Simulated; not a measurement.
All numbers below come from an electronic-structure code, DFT PBE, scalar-relativistic, plane waves, PAW. All cells share a 420 eV cutoff and Γ-centred k meshes spaced about 0.3 Å⁻¹ or finer (0.25 for metals, 2π included). No spin polarisation.

Temperature and zero-point effects are left out.

Compare these two cells of K2Se, each relaxed at this level.

A.

```yaml
crystal:
  lattice:
    - [4.62282, -2.63566, 0.00000]
    - [4.62282, 2.63566, 0.00000]
    - [-2.56467, 0.00000, 10.46141]
  atoms:
    - { symbol: K, position: [0.40586, 0.40586, 0.16709] }
    - { symbol: K, position: [0.59414, 0.59414, 0.83291] }
    - { symbol: K, position: [0.80519, 0.80519, 0.39508] }
    - { symbol: K, position: [0.19481, 0.19481, 0.60492] }
    - { symbol: Se, position: [0.10558, 0.10558, 0.27838] }
    - { symbol: Se, position: [0.89442, 0.89442, 0.72162] }
```

B.

```yaml
crystal:
  lattice:
    - [-3.10416, 3.10416, 8.31507]
    - [3.10416, -3.10416, 8.31507]
    - [3.10416, 3.10416, -8.31507]
  atoms:
    - { symbol: K, position: [0.05456, 0.55456, 0.50000] }
    - { symbol: K, position: [0.44544, 0.94544, 0.50000] }
    - { symbol: K, position: [0.69544, 0.69544, 0.00000] }
    - { symbol: K, position: [0.30456, 0.30456, 0.00000] }
    - { symbol: Se, position: [0.25000, 0.75000, 0.50000] }
    - { symbol: Se, position: [0.50000, 0.50000, 0.00000] }
```

Question: Which would you expect to be lower, and how large is the difference?

Answer: A is lower, by 28 meV/atom. A has space group C2/m (No. 12), 42.5 Å³/atom and a gap of 1.63 eV on its mesh; B has the anti-anatase type, space group I4_1/amd (No. 141), 53.4 Å³/atom and a gap of 1.49 eV. Counting Se atoms around K (those within 1.25 times the shortest such distance or 1.15 times the sum of covalent radii; a slash parts the counts of unlike sites), A has K 3/4 and B has K 3. The denser one is the lower, and pressure would at first widen the difference. Both come from trial cells of a structure search, whose lowest cell (anti-fluorite type, Fm-3m, 38.8 Å³/atom) lies 78 meV/atom below the lower of the two. The part of the Crystallography Open Database at hand lists K2Se in space group No. 225, which no cell shown has.

Kohn–Sham gaps at this level usually fall short of measured ones. Cells relaxed within their symmetry can be saddle points. Some types were kept out of the candidates beforehand, so the set may lack a known form.

Timing: 3 of the runs behind this (PBE cell relaxation; inputs of 3 to 6 atoms) took 3.9 to 71 s of wall time each, on one thread of Arm Neoverse V2. Launch command: `dft run input.yaml --threads 1 --pin off --max-ram 2560MiB --backend cpu --events-out ev --progress --plain --runs-dir out`. The hosts were shared with other jobs. The program was a development build.
